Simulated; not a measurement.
**WP (zincblende): equation of state**

The task here is to estimate one member of a computed series from the others.

Computed with an electronic-structure code (DFT PBE, scalar-relativistic, plane waves, PAW, unless a step's input says otherwise).

## Starting point

The structure is cubic, space group F-43m (No. 216). The conventional cell has a = 5.422 Å, b = 5.422 Å, c = 5.422 Å, α = 90.00°, β = 90.00°, γ = 90.00°. Around W (site symmetry -43m) lie 4 P at 2.35 Å. P (site symmetry -43m) has 4 W at 2.35 Å in its first shell of neighbours.

Coordinates:

```cif
data_structure
_symmetry_space_group_name_H-M 'P 1'
_symmetry_Int_Tables_number 1
_cell_length_a 3.8340
_cell_length_b 3.8340
_cell_length_c 3.8340
_cell_angle_alpha 60.000
_cell_angle_beta 60.000
_cell_angle_gamma 60.000
_cell_volume 39.85
loop_
_atom_site_label
_atom_site_type_symbol
_atom_site_fract_x
_atom_site_fract_y
_atom_site_fract_z
_atom_site_occupancy
W1 W 0.00000 0.00000 0.00000 1
P1 P 0.25000 0.25000 0.25000 1
```

This cell comes from an earlier session at PBE: 19.926 Å³/atom at 0.03 GPa, on a 12×12×12 mesh.

Volume factors to run: 0.980, 1.020, 0.960, 1.040, 1.070, 1.100, 0.945.

The first run:

input.yaml reads:

```yaml
crystal:
  lattice:
    - [0.0, 2.6928587952, 2.6928587952]
    - [2.6928587952, 0.0, 2.6928587952]
    - [2.6928587952, 2.6928587952, 0.0]
  atoms:
    - { symbol: W, position: [0.0, 0.0, 0.0] }
    - { symbol: P, position: [0.25, 0.25, 0.25] }
basis:
  ecutwfc: 420
  ecutrho_ratio: 4
kpoints:
  mp_grid: { grid: [12, 12, 12] }
hamiltonian:
  xc: pbe
scf:
  occupations: { method: gaussian, width: 0.05 }
output:
  forces: true
  stress: true
  eigenvalues: true
```

Command:

```console
$ dft run input.yaml --threads 2 --pin off --max-ram 2662MiB --backend cpu --events-out ev --progress --plain --runs-dir out
```

Steps of the session up to this table: Volume × 0.980; Volume × 1.020; Volume × 0.960; At 1.040 of the relaxed volume; At 1.070 of the relaxed volume; Volume × 1.100; Scaling the volume by 0.945.

One of the session's tables, all rows but one given; the rest of the session is left out.

It belongs to the step «Energy and pressure against volume». 

```
volume (Å³/atom)  energy (meV/atom)  pressure (GPa)
          18.830              30.18            9.25
          19.129                  ?               ?
          19.527               3.77            3.08
          19.926               0.00            0.03
          20.324               3.46           -2.72
          20.723              13.43           -5.20
          21.321              39.20           -8.47
          21.918              76.22          -11.25
```

**Question.** Estimate the row for volume (Å³/atom) = 19.129.

Worked estimate for «energy (meV/atom)». A straight line through the neighbours (18.830, 30.18) and (19.527, 3.77) gives 30.18 + (3.77 − 30.18) × (19.129 − 18.830) / (19.527 − 18.830) = 18.85; a parabola fitted to 3 rows on both sides gives 15.76.

**Answer.** energy (meV/atom): 15.56; pressure (GPa): 6.47. In «energy (meV/atom)» the line misses by +3.29 and the parabola by +0.20.

Time and hardware: 8 of the runs behind this (PBE single point; inputs of 2 atoms) took 1.6 to 17 s of wall time each (median 1.9 s), on 2 threads of Arm Neoverse V2. The hosts were shared with other jobs. The program was a development build.
